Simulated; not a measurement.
## ThSiO4: 17O NMR of the central transition

Cell: an entry of the Crystallography Open Database (COD) whose atoms were relaxed with PBE, the cell held.

```
CELL_PARAMETERS angstrom
-3.50000 3.50000 3.16000
3.50000 -3.50000 3.16000
3.50000 3.50000 -3.16000
ATOMIC_POSITIONS crystal
Th 0.00000 0.00000 0.00000
Th 0.75000 0.25000 0.50000
Si 0.50000 0.50000 0.00000
Si 0.25000 0.75000 0.50000
O 0.51448 0.33511 0.17937
O 0.08511 0.40574 0.32063
O 0.15574 0.33511 0.82063
O 0.08511 0.76448 0.67937
O 0.23552 0.91489 0.32063
O 0.66489 0.48552 0.82063
O 0.59426 0.91489 0.67937
O 0.66489 0.84426 0.17937
```

Sites (sets of like atoms) are named by element and the number of their first atom in this list.

Computed with an electronic-structure code: DFT, PBE, plane waves and PAW, with spin–orbit coupling, 420 eV cutoff, Γ-centred 5×5×5 k-points, Fermi–Dirac smearing 0.02 eV.

17O has I = 5/2 and Q = -25.58 mb (Pyykkö 2018); at 7.05 T its Larmor frequency is ν₀ = 40.7 MHz. Only the quadrupole interaction is simulated: positions count from each site's isotropic chemical shift, and J coupling is left out, as are shift anisotropy and dipolar coupling, which fast spinning averages.

Question: Give C_Q, η, the quadrupolar product P_Q = |C_Q|(1 + η²/3)^½, the second-order isotropic shift and the breadth of the pattern (fast magic-angle spinning) for each O site.

Answer: 

```tsv
site	first shell	C_Q (MHz)	η	P_Q (MHz)	δ_QIS (ppm)	breadth (kHz)
O	1 Si at 1.63 Å; also 2 Th at 2.31–2.46 Å	-2.98	0.18	3.00	-32.6	2.98
```

δ_QIS = −(ν_Q²/30ν₀²)[I(I+1) − 3/4](1 + η²/3) × 10⁶ ppm with ν_Q = 3|C_Q|/[2I(2I−1)]; it falls as 1/B₀² in ppm, and the breadth as 1/B₀ in kHz.

At O V_zz points along its bond to Si (within 7°).

At this cell the PBE pressure is 11 GPa, so with PBE the cell would grow if it were relaxed. The entry's cell may itself be off. The database positions were far from equilibrium, so the relaxed structure may not be the compound's real one.

Time and hardware: the run behind this (12 atoms in its input) took 2.1 min on one thread of AMD EPYC 7R43 (Zen 3). The command was `dft run input.yaml --threads 1 --pin off --max-ram 3072MiB --backend cpu --events-out ev --progress --plain --runs-dir out`. The host was shared with other jobs. The program was a development build.
